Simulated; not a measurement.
Is this In5GaN6 stable against decomposition?

Level of theory: DFT PBE, scalar-relativistic, plane waves, PAW. All cells share a 420 eV cutoff and Γ-centred k meshes spaced at most about 0.3 Å⁻¹ (about 0.25 or finer for metals, 2π included). No spin polarisation.

The zero of energy is the elements' standard structures at the same level (N₂ as a molecule); no fitted shifts are applied.

All energies are static (0 K, no zero-point motion).

The competitors are the elements and 10 reference phases of this chemical system (from databases or known types, among them GaN, In3Ga, In3GaN4, InGa, InGa2N3, InGa3, InGa3N, InGa3N4), relaxed at the same level; other known phases may be missing.

The candidate was reached from: In and Ga ordered on zinc blende sites.

```xyz
12
Lattice="3.5033 0.0000 0.0000 0.0000 3.5033 0.0000 0.0000 0.0000 14.9582" Properties=species:S:1:pos:R:3 pbc="T T T"
In    1.7516    1.7516    2.3132
In    0.0000    0.0000    4.8957
In    1.7516    1.7516    7.4791
In    0.0000    0.0000   10.0625
In    1.7516    1.7516   12.6450
Ga    0.0000    0.0000    0.0000
N     1.7516    0.0000    3.6043
N     0.0000    1.7516    6.1874
N     1.7516    0.0000    8.7708
N     0.0000    1.7516   11.3539
N     1.7516    0.0000   13.9418
N     0.0000    1.7516    1.0164
```

Question: Is it stable, and against what?

Answer: Not stable. Its formation energy is 0.060 eV/atom. The lowest competing mixture at this composition is this:

| phase | space group | source | share of atoms | ΔE_f (eV/atom) |
| --- | --- | --- | --- | --- |
| In | - | element | 0.4167 | -0.0017 |
| N₂ gas | - | element | 0.4167 | 0.000 |
| GaN | P6_3mc (No. 186) | Materials Project | 0.1667 | -0.443 |

The lowest database cell of In (-0.0017) lies slightly below the reference, hence the non-zero entry.

The mixture lies at -0.075 eV/atom, and the candidate lies 135 meV/atom above it (134 meV/atom from unrounded values). The candidate matches no cell in the subsets of the Crystallography Open Database and the Materials Project at hand. At finite temperature the entropy of the gas favours decomposition further.
